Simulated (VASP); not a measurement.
**Er: interstitial Li from one void to a neighbouring one**

Wanted: the minimum-energy path in Er for this move: interstitial Li from one void to a neighbouring one. The start is a cell from a database of measured crystal structures.

Method: PBE, 4f electrons in the core; plane waves and PAW (Er_3), in the first sound run; inputs show where later runs differ, in VASP 6.6.1.

Most raw output is cut from this account.

### 1. The host crystal

The structure is hexagonal, space group P6_3/mmc (No. 194). The conventional cell has a = 3.559 Å, b = 3.559 Å, c = 5.587 Å, α = 90.00°, β = 90.00°, γ = 120.00°. Nearest to Er lie 12 Er at 3.47 to 3.56 Å.

### 2. Relax the host

The later steps need the crystal at this functional's own lattice; a raised cutoff keeps the stress reliable while the cell changes.

Contents of INCAR:

```
SYSTEM = Er
PREC = Accurate
ENCUT = 350
EDIFF = 1E-06
NELM = 120
ISMEAR = 1
SIGMA = 0.15
LREAL = .FALSE.
ALGO = Normal
GGA = PE
NBANDS = 15
LASPH = .TRUE.
LORBIT = 11
LWAVE = .FALSE.
LCHARG = .FALSE.
KPAR = 3
IBRION = 2
NSW = 40
ISIF = 3
EDIFFG = -0.02
POTIM = 0.4
```

Contents of POSCAR:

```
Er
1.0
    3.5588000000      0.0000000000      0.0000000000
   -1.7794000000      3.0820112070      0.0000000000
    0.0000000000      0.0000000000      5.5874000000
Er
2
Direct
    0.6666666667      0.3333333333      0.7500000000
    0.3333333333      0.6666666667      0.2500000000
```

Contents of KPOINTS:

```
Automatic mesh
0
Gamma
11 11 6
0 0 0
```

The projector-augmented-wave data sets are Er_3 (PBE family, release 64).

On the command line:

```sh
> mpirun -np 3 vasp_std
```

It took 22 s on 3 MPI ranks of Intel Xeon 6975P-C (Granite Rapids), shared host; peak memory 0.47 GiB; 62 s of CPU time.

The data set Er_3 holds the 4f electrons frozen in the core, so no f bands or f moments appear. The k-mesh is coarse for a metal. The run keeps the 24 symmetry operations of its start, so it cannot find a distortion of lower symmetry.

Relaxation path:

```csv
step,energy less that of the first step (eV),largest force (eV/Å),pressure (GPa),volume (Å³)
1,0.0000,0.0000,0.25,61.28
2,-0.0015,0.0000,-0.01,61.62
3,-0.0018,0.0000,-0.23,61.92
4,-0.0018,0.0000,-0.19,61.84
5,-0.0020,0.0000,-0.04,61.62
```

```csv
"conventional cell, symmetrised",before,after,change
a (Å),3.559,3.583,+0.7 %
b (Å),3.559,3.583,+0.7 %
c (Å),5.587,5.543,-0.8 %
volume (Å³/atom),30.64,30.81,+0.5 %
```

Final coordinates:

```cif
data_structure
_symmetry_space_group_name_H-M 'P 1'
_symmetry_Int_Tables_number 1
_cell_length_a 3.5828
_cell_length_b 3.5828
_cell_length_c 5.5426
_cell_angle_alpha 90.000
_cell_angle_beta 90.000
_cell_angle_gamma 120.000
_cell_volume 61.62
loop_
_atom_site_label
_atom_site_type_symbol
_atom_site_fract_x
_atom_site_fract_y
_atom_site_fract_z
_atom_site_occupancy
Er1 Er 0.66667 0.33333 0.75000 1
Er2 Er 0.33333 0.66667 0.25000 1
```

This step gave:

- electronic cycles: 34
- electrons: 18
- free energy (TOTEN): -8.998 eV
- energy at zero smearing: -8.999 eV
- Fermi energy: 2.966 eV
- metallic: yes

The run ended after 5 ionic steps, 0.002 eV below its first step, once forces and stress met EDIFFG = -0.02.

### 3. Relax the start

This step: PBE, 4f electrons in the core; plane waves and PAW (Er_3, Li) (VASP 6.6.1).

System of this step: LiEr24. The cell holds 25 atoms: 24 Er and 1 Li. Its edges and angles: a = 8.320 Å, b = 8.320 Å, c = 19.799 Å, α = 124.0°, β = 124.0°, γ = 96.5°. It derives from Er. Nearest the centre at fractional (0.125, 0.125, 0.000): Li25 at 1.38 Å, Er13 at 2.04 Å, Er23 at 2.07 Å, Er22 at 2.09 Å, Er11 at 3.44 Å, Er2 at 3.44 Å, Er12 at 3.45 Å, Er10 at 3.46 Å.

A path needs two true minima; the start is relaxed with symmetry off.

Contents of INCAR:

```
SYSTEM = LiEr24
PREC = Normal
ENCUT = 280
EDIFF = 1E-05
NELM = 120
ISMEAR = 1
SIGMA = 0.15
LREAL = Auto
ALGO = Fast
GGA = PE
NBANDS = 126
LASPH = .TRUE.
LORBIT = 11
LWAVE = .FALSE.
LCHARG = .FALSE.
KPAR = 3
IBRION = 2
NSW = 60
ISIF = 2
EDIFFG = -0.05
POTIM = 0.4
MAXMIX = 40
ISYM = 0
```

Contents of POSCAR:

```
LiEr24
1.0
   -5.3741798618      3.1027841899      5.5426169445
    5.3741798618     -3.1027841899      5.5426169445
    5.3741798616      9.3083525697    -16.6278508335
Er Li
24 1
Direct
    0.5449108448      0.7112180782      0.1683121909
    0.0453898986      0.2069603514      0.1669131835
    0.0441973213      0.7084288389      0.3337702119
    0.5427446496      0.2101864753      0.3336527879
    0.5402717816      0.7051454362      0.4990522997
    0.0412670364      0.2095411465      0.5006211617
    0.0408524488      0.7057511663      0.6655247450
    0.5476536541      0.2114657523      0.6684955796
    0.5352632193      0.6974067581      0.8277668752
    0.0427473119      0.2078913166      0.8332848144
    0.0374014460      0.7117712348      0.0001784108
    0.5449472336      0.2162733949      0.0029426760
    0.4533238725      0.2878783510      0.1635326478
    0.9531450070      0.7887604358      0.1647902669
    0.9551111832      0.2897658593      0.3317438801
    0.4575345723      0.7910770649      0.3334795139
    0.4617843611      0.2953388422      0.5019884844
    0.9597866852      0.7896572113      0.5004177649
    0.9565289404      0.2940432578      0.6657574771
    0.4537423878      0.7890320252      0.6646356964
    0.4574404502      0.2904851983      0.8338232599
    0.9581344661      0.7880553627      0.8326246833
    0.9578064525      0.2905731788      0.0014430407
    0.4617434641      0.7938133614      0.0022101408
    0.0028816842     -0.0005936072      0.0004578466
```

Contents of KPOINTS:

```
Automatic mesh
0
Gamma
3 3 3
0 0 0
```

Potentials, in the order of the species: Er_3 and Li (PBE family, release 64).

On the command line:

```sh
> mpirun -np 3 vasp_std
```

Run time: 53 min. Hardware: 3 MPI ranks; peak memory 1.8 GiB.

This run has no spin polarisation. Its electron count is odd, so without a moment it is a metal by construction.

The steps of the relaxation:

```csv
step,energy less that of the first step (eV),largest force (eV/Å)
1,0.0000,2.1099
2,-0.6754,1.3076
3,-1.1904,0.3559
4,-1.2024,0.4313
5,-1.2025,0.4569
6,-1.2549,0.3280
7,-1.3274,0.1435
8,-1.3287,0.1849
9,-1.3453,0.0916
10,-1.3520,0.0479
```

The atoms that moved most (Å):

```csv
atom,dx,dy,dz,length
Er13,0.001,0.283,0.088,0.297
Er2,0.243,0.098,-0.099,0.280
Er11,-0.230,0.132,-0.034,0.267
Er22,-0.209,-0.119,0.104,0.262
Er9,0.061,-0.214,-0.089,0.240
Er23,0.190,-0.124,0.060,0.235
Er15,0.039,0.082,-0.036,0.097
Er19,-0.059,-0.039,-0.061,0.094
```

Final coordinates:

```
Er Li
1.0
    -5.37418    3.10278    5.54262
     5.37418   -3.10278    5.54262
     5.37418    9.30835  -16.62785
Er Li
24 1
Direct
  0.54049 0.70399 0.16549
  0.05218 0.23973 0.18608
  0.05600 0.72186 0.34020
  0.53543 0.20496 0.32955
  0.54491 0.71407 0.50404
  0.03208 0.20167 0.49564
  0.03526 0.70120 0.65965
  0.54671 0.21605 0.67033
  0.49267 0.68054 0.81331
  0.04451 0.20728 0.83475
  0.05557 0.68719 0.00008
  0.54418 0.20455 0.99974
  0.50693 0.31875 0.18637
  0.95490 0.79226 0.16580
  0.96507 0.29852 0.34014
  0.45370 0.78413 0.32990
  0.45585 0.28565 0.49610
  0.96733 0.79742 0.50367
  0.94468 0.27710 0.65982
  0.46466 0.79442 0.67032
  0.45770 0.29485 0.83417
  0.94834 0.75871 0.81329
  0.94320 0.31247 0.00026
  0.45421 0.79382 0.99962
  0.00003 0.99872 0.99911
```

This step gave:

* electronic cycles: 282
* electrons: 217
* free energy (TOTEN): -107.9234 eV
* Fermi energy: 2.996 eV

The run ended after 10 ionic steps, 1.352 eV below its first step, once the forces on the free atoms met EDIFFG = -0.05.

### 4. Relax the end

The end state is relaxed in the same way, so that both ends share their errors.

INCAR is that of step 3.

Contents of POSCAR:

```
LiEr24
1.0
   -5.3741798618      3.1027841899      5.5426169445
    5.3741798618     -3.1027841899      5.5426169445
    5.3741798616      9.3083525697    -16.6278508335
Er Li
24 1
Direct
    0.5378805676      0.7076040545      0.1669438736
    0.0416286425      0.2087066879      0.1658458831
    0.0342542679      0.7040894293      0.3308854427
    0.5427023610      0.2107403809      0.3352509995
    0.5439478069      0.7098935241      0.5007170464
    0.0423222077      0.2110212594      0.5012285487
    0.0410082371      0.7052511438      0.6681271241
    0.5392014057      0.2054278901      0.6665908435
    0.5411236699      0.7097687711      0.8325934640
    0.0460223286      0.2112601412      0.8342947966
    0.0361121580      0.7052588145     -0.0010549181
    0.5400656715      0.2118055925      0.0014519614
    0.4592538681      0.2932982917      0.1664924289
    0.9570884009      0.7904942751      0.1667203895
    0.9562026710      0.2925126575      0.3321041768
    0.4489698292      0.7890136248      0.3322942016
    0.4647391130      0.2956884060      0.5046797533
    0.9587146969      0.7876080862      0.4997854820
    0.9581712206      0.2906531502      0.6656348975
    0.4589104237      0.7906647119      0.6667373797
    0.4555878487      0.2870789864      0.8320320869
    0.9527394094      0.7879019877      0.8315283338
    0.9580646751      0.2955502729      0.0012698161
    0.4565646243      0.7920039115     -0.0002022721
    0.2488185960      0.2495501380      0.0008506482
```

KPOINTS is that of step 3.

On the command line:

```sh
> mpirun -np 3 vasp_std
```

Run time: 57 min. Hardware: 3 MPI ranks; peak memory 1.8 GiB.

Step by step:

```csv
step,energy less that of the first step (eV),largest force (eV/Å)
1,0.0000,1.9301
2,-0.6130,1.2576
3,-1.1168,0.3998
4,-1.1658,0.2844
5,-1.2190,0.1318
6,-1.2248,0.1973
7,-1.2430,0.0934
8,-1.2517,0.0529
9,-1.2520,0.0587
10,-1.2519,0.0537
11,-1.2520,0.0540
12,-1.2542,0.0546
```

The atoms that moved most (Å):

```csv
atom,dx,dy,dz,length
Er13,-0.013,0.266,-0.120,0.292
Er22,-0.235,-0.094,-0.080,0.265
Er10,0.025,-0.255,0.058,0.263
Er1,0.212,0.107,0.107,0.261
Er12,-0.211,0.105,0.034,0.238
Er23,0.186,-0.121,-0.036,0.224
Er17,-0.046,-0.081,-0.011,0.094
Er15,0.033,0.085,0.019,0.093
```

The relaxed structure:

```xyz
25
Lattice="-5.3742 3.1028 5.5426 5.3742 -3.1028 5.5426 5.3742 9.3084 -16.6278" Properties=species:S:1:pos:R:3 pbc="T T T"
Er    2.0214    1.1346    4.2343
Er    1.7671    1.0290   -1.3786
Er    5.3782    0.9840   -1.4035
Er    0.0420    4.2010   -1.4414
Er    3.5778    4.0933   -1.3755
Er    3.6234    4.1627   -6.9188
Er    7.2092    4.1639   -6.9444
Er    1.7526    7.1740   -6.9801
Er    5.3642    7.2661   -6.9241
Er    5.3966    6.9984  -12.3881
Er    3.5621   -2.0556    4.1570
Er   -1.9676    1.1369    4.1772
Er   -0.0098    2.3311    1.2830
Er    0.0280    2.0336    6.9128
Er   -1.7490    5.2353    1.4182
Er    3.5481    2.0418    1.3846
Er    1.7574    5.1416   -4.1877
Er    1.7997    5.2195    1.3563
Er   -0.0353    8.2082   -4.1253
Er    5.3774    5.2226   -4.1541
Er    3.6216    8.2696   -9.7097
Er    3.3480    8.1576   -4.2589
Er   -3.3680    1.9467    6.8909
Er    1.8290   -1.0540    6.9236
Li    0.0051   -0.0030    2.7160
```

The stop cut the electronic loop of the last step short, so that step is set aside; the step before it may be unsound too where the loop had begun to diverge.

The run met its time limit with a largest force of 0.05 eV/Å at its last finished step, short of the threshold. The session accepts it under a looser, picked bar, without proof that a minimum is near.

(Part 1 of 2 ends here.)

[Lines on the potential files, build, host, timing and source positions are cut from VASP's logs without a mark.]

[Logs are printed without paths, hosts, clocks, repeated set-up lines and the standing remarks that a program may print on its own settings, such as how far it seeks lower states.]

[Hosts, paths, dates, database ids (printed as entryN), source tags and the programs' standing remarks are cut or masked in the printed files.]

[Runs that stopped without an error message from VASP are left out.]
